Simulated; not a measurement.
## Single run: RbSbF6

Run with:

```bash
dft run input.yaml --threads 1 --pin off --max-ram 2560MiB --backend cpu --events-out ev --progress --plain --runs-dir out
```

Input:

```yaml
crystal:
  lattice:
    - [3.83257, 2.212733, 2.613692]
    - [-3.83257, 2.212733, 2.613692]
    - [0.0, -4.425475, 2.613692]
  atoms:
    - { symbol: Sb, position: [0.0, 0.0, 0.0] }
    - { symbol: Rb, position: [0.5, 0.5, 0.5] }
    - { symbol: F, position: [0.716, 0.789, 0.103] }
    - { symbol: F, position: [0.103, 0.716, 0.789] }
    - { symbol: F, position: [0.789, 0.103, 0.716] }
    - { symbol: F, position: [0.284, 0.211, 0.897] }
    - { symbol: F, position: [0.897, 0.284, 0.211] }
    - { symbol: F, position: [0.211, 0.897, 0.284] }
  symmetry: { detect: false }
kpoints:
  mp_grid: { grid: [4, 4, 4], shift: [0, 0, 0] }
magnetization:
  spin_polarized: false
scf:
  occupations: { method: fermi_dirac }
  algorithm: density_mixing
hamiltonian:
  pseudopotentials: { kind: paw }
  xc: pbe
basis:
  ecutwfc: 420
output:
  forces: true
  stress: true
  eigenvalues: true
```

Origin of the cell: a known structure type with other elements, at an estimated volume, so it need not be a known compound.

The smearing width isn't typed, so it takes its default of 0.1 eV.

Output (shortened):

```
Pseudopotentials: kind: paw
Pseudopotential: Sb, paw, valence charge 15, recommended cutoff 420 eV (normal), Sb.paw
Pseudopotential: Rb, paw, valence charge 9, recommended cutoff 420 eV (normal), Rb.paw
Pseudopotential: F, paw, valence charge 7, recommended cutoff 420 eV (normal), F.paw
Functional definition: PBE
  exchange = pbe_x(kappa = kappa, mu = beta*pi^2/3)
  correlation = pbe_c(beta = beta)
Crystal: 8 atoms, lattice volume = 132.992 Å³
Basis set: ecut = 420 eV, 2589 PW (Γ), exchange–correlation on 72×72×72 points (8 copies of the dense FFT grid, shifted against one another)
Bands: 41, of which v1, the nominal top of the filled ones, is band 33 counted from 1 (32 counted from 0)
Symmetry: 1 space group operations
k-points: 36 of 64 (time reversal used)
[… 6 lines left out …]
Initial density: superposition of atomic densities (neutral atoms: chi_scale 0, normalization atom), corrected by the library's trained network
Functional: x = pbe(κ = 0.804, μ = 0.219515), c = pbe(β = 0.066725)
SCF iter   1: F=—  HF=-14605.431466 eV  Δρ=7.31e-4  dr2=1.45e-4  defer=24
SCF iter   2: F=—  HF=-14605.433145 eV  Δρ=3.72e-4  dr2=3.63e-5  defer=36
SCF iter   3: F=—  HF=-14605.433520 eV  Δρ=6.78e-5  dr2=2.22e-6  defer=10
SCF iter   4: F=—  HF=-14605.433529 eV  Δρ=1.63e-5  dr2=2.79e-7  defer=10
SCF iter   5: F=-14605.433529 eV  HF=-14605.433529 eV  Δρ=8.66e-6  dr2=5.35e-8  defer=10
SCF iter   6: F=-14605.433529 eV  HF=-14605.433529 eV  Δρ=2.73e-6  dr2=6.95e-9
SCF 1 converged in 6 iterations: F = -14605.433529 eV  dr2 = 6.95e-9
SCF converged after 6 iterations
Free energy (F): -14605.433529 eV
Harris-Foulkes:  -14605.433529 eV  (|F-HF|=4.01e-9)
Internal energy: -14605.433529 eV  (E = F + TS)
E sigma→0 (E₀):  -14605.433529 eV
Fermi energy:    3.421316 eV
--- Per-component energies (eV) ---
  E_band       = -617.623520
  E_kinetic    = 1644.495495
  E_local      = -7063.921476  (includes V_loc(G=0)·N_el)
  E_nonlocal   = 987.712603
  E_hartree    = 2804.619324
  E_xc         = -747.115362
  E_vxc        = -846.282595  (∫ρ·V_xc dr)
  E_paw        = -8409.277408  (= ΣΔE_a)
  E_vpaw       = -948.881615  (= ΣTr[D̂ρ^β])
  E_aug_tail   = 0.012365  (compensation charges beyond the density's cutoff)
  E_ewald      = -3821.959070
  E_smearing   = -0.000000  (= −TS)
  Σ components = -14605.433529   (vs F -14605.433529, Δ=0.00e0)
--- Forces (eV/Å), atoms counted from 1 ---
  atom   1  Sb    -0.000006     0.000007     0.000002
  atom   2  Rb    -0.000005     0.000003     0.000000
  atom   3  F     -0.126757    -0.570601    -0.985899
  atom   4  F      0.557520     0.175513    -0.985884
  atom   5  F     -0.430763     0.395062    -0.985886
  atom   6  F      0.126764     0.570606     0.985906
  atom   7  F     -0.557522    -0.175521     0.985887
  atom   8  F      0.430758    -0.395059     0.985877
  max |Σ_I F_I| component: 1.11e-5 eV/Å
--- Stress (GPa, compression-positive) ---
        5.235148       0.000015      -0.000004
        0.000016       5.235205       0.000068
       -0.000004       0.000068       8.620736
  P = ⅓ Tr σ = 6.3637 GPa (63.637 kbar)
```

Caveats: no spin-orbit coupling, though heavy elements are present.

It ran for 7.1 s of wall time on 1 CPU thread(s) of a shared host, from the program's own first density.
